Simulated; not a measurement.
Computed with DFT PBE, scalar-relativistic, plane waves, PAW. Cutoff 420 eV, Γ-centred meshes of about 0.25 Å⁻¹ or finer for metals and 0.3 Å⁻¹ for insulators (2π included), Gaussian smearing. No spin polarisation.

Relaxed forms of TaBi2O5:

Cell 1.

```cif
data_structure
_symmetry_space_group_name_H-M 'Cmcm'
_symmetry_Int_Tables_number 63
_cell_length_a 4.0104
_cell_length_b 12.4555
_cell_length_c 10.7254
_cell_angle_alpha 90.000
_cell_angle_beta 90.000
_cell_angle_gamma 90.000
_cell_volume 535.75
loop_
_atom_site_label
_atom_site_type_symbol
_atom_site_symmetry_multiplicity
_atom_site_Wyckoff_symbol
_atom_site_fract_x
_atom_site_fract_y
_atom_site_fract_z
_atom_site_occupancy
Ta1 Ta 4 c 0.50000 0.34459 0.25000 1
Bi1 Bi 8 f 0.00000 0.13578 0.09191 1
O1 O 8 f 0.50000 0.44648 0.11552 1
O2 O 8 f 0.50000 0.22376 0.39008 1
O3 O 4 c 0.50000 0.17988 0.75000 1
```

Cell 2.

```cif
data_structure
_symmetry_space_group_name_H-M 'I4/m'
_symmetry_Int_Tables_number 87
_cell_length_a 9.0665
_cell_length_b 9.0665
_cell_length_c 6.2200
_cell_angle_alpha 90.000
_cell_angle_beta 90.000
_cell_angle_gamma 90.000
_cell_volume 511.29
loop_
_atom_site_label
_atom_site_type_symbol
_atom_site_symmetry_multiplicity
_atom_site_Wyckoff_symbol
_atom_site_fract_x
_atom_site_fract_y
_atom_site_fract_z
_atom_site_occupancy
Ta1 Ta 4 e 0.00000 0.00000 0.77460 1
Bi1 Bi 8 h 0.90844 0.32154 0.50000 1
O1 O 4 d 0.00000 0.50000 0.75000 1
O2 O 16 i 0.92459 0.80275 0.71872 1
```

Question: How do gap and energy differ between these forms?

Answer: Gaps on the mesh: 2.34 eV for cell 2, none for cell 1. Lowest in energy is cell 1; cell 2 lies 146 meV/atom higher. The widest gap doesn't belong to the lowest form. Counting O atoms around Bi and Ta (those within 1.25 times the shortest such distance or 1.15 times the sum of covalent radii, 1.27 where that leaves under three; a plus sign parts nearer from farther groups): cell 1 (Cmcm, 16.7 Å³/atom) has Ta 6, Bi 4+2; cell 2 (I4/m, 16.0 Å³/atom) has Ta 4, Bi 4+4.

Gaps are read on each cell's k mesh and can be smaller between its points; Kohn–Sham gaps at this level usually fall short of measured ones, and a small gap can close altogether. These runs have no spin–orbit coupling, which can matter for Bi and Ta. Cells relaxed within their symmetry can be saddle points. Some candidate types were left out of the draw beforehand, so a known form may be missing.

Of two of the runs behind this (PBE cell relaxation; inputs of 16 atoms), the shorter took 12 min of wall time and the longer 17 min, on one thread of Arm Neoverse V1. Launch command: `dft run input.yaml --threads 1 --pin off --max-ram 2560MiB --backend cpu --events-out ev --progress --plain --runs-dir out`. The hosts were shared, so the times are rough. The program was a development build.
